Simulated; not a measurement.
Level of theory: DFT PBE, scalar-relativistic, plane waves, PAW. All cells share a 420 eV cutoff and Γ-centred k meshes spaced about 0.3 Å⁻¹ or finer (0.25 for metals, 2π included). No spin polarisation in the final relaxations.

Temperature and zero-point effects are left out. All come from trial cells, and lower structures may exist.

Question: These unrelaxed guesses for BeCd2Te3 are each relaxed within their symmetry. Order them by the energy at which they end, lowest first.
A.

```
Be Cd Te
1.0
    -2.19500    6.58500    3.10500
     2.19500   -6.58500    3.10500
     2.19500    6.58500   -3.10500
Be Cd Te
1 2 3
Direct
  0.00000 0.00000 0.00000
  0.66670 0.00000 0.66670
  0.33330 0.00000 0.33330
  0.08330 0.25000 0.83330
  0.41670 0.25000 0.16670
  0.75000 0.25000 0.50000
```

B.

```
Be Cd Te
1.0
    -2.19500    2.19500    9.31500
     2.19500   -2.19500    9.31500
     2.19500    2.19500   -9.31500
Be Cd Te
1 2 3
Cartesian
  0.0000 0.0000 0.0000
  0.0000 0.0000 12.4206
  0.0000 0.0000 6.2094
  0.0000 2.1950 4.6575
  2.1950 0.0000 7.7631
  2.1950 0.0000 1.5519
```

C.

```
Be Cd Te
1.0
     6.58500   -3.80000    0.00000
     6.58500    3.80000    0.00000
     0.00000    0.00000    7.17000
Be Cd Te
2 4 6
Direct
  0.16670 0.83330 0.50000
  0.83330 0.16670 0.00000
  0.83340 0.50000 0.50000
  0.50000 0.16660 0.50000
  0.50000 0.83340 0.00000
  0.16660 0.50000 0.00000
  0.16660 0.50000 0.37500
  0.50000 0.83340 0.37500
  0.83330 0.16670 0.37500
  0.50000 0.16660 0.87500
  0.83340 0.50000 0.87500
  0.16670 0.83330 0.87500
```

D.

```
Be Cd Te
1.0
     4.39000    0.00000    0.00000
    -2.19500    3.80185    0.00000
     0.00000    0.00000   10.76000
Be Cd Te
1 2 3
Direct
  0.00000 0.00000 0.00000
  0.33333 0.66667 0.33330
  0.66667 0.33333 0.66670
  0.00000 0.00000 0.25000
  0.66667 0.33333 0.91670
  0.33333 0.66667 0.58330
```

Answer: C (ends in Cmc2_1, 0 meV/atom), A (ends in Imm2, 14 meV/atom), B (ends in I-4m2, 39 meV/atom), D (ends in P3m1, 68 meV/atom).

Spin–orbit coupling, which can matter for Te, is left out. With atoms moved at random, Cmc2_1 and Imm2 came back. Without a clear test, and held by symmetry: I-4m2 and P3m1.

Some structure types and database cells were kept out of the candidates from the start, so a known form may be missing.

Run times: 8 of the runs behind this (PBE cell relaxation; inputs of 6 to 12 atoms) took 23 s to 3.5 min of wall time each (median 86 s), on one thread of Intel Xeon 6975P-C (Granite Rapids). Launch command: `dft run input.yaml --threads 1 --pin off --max-ram 2560MiB --backend cpu --events-out ev --progress --plain --runs-dir out`. The hosts were shared, and the program was a development build.
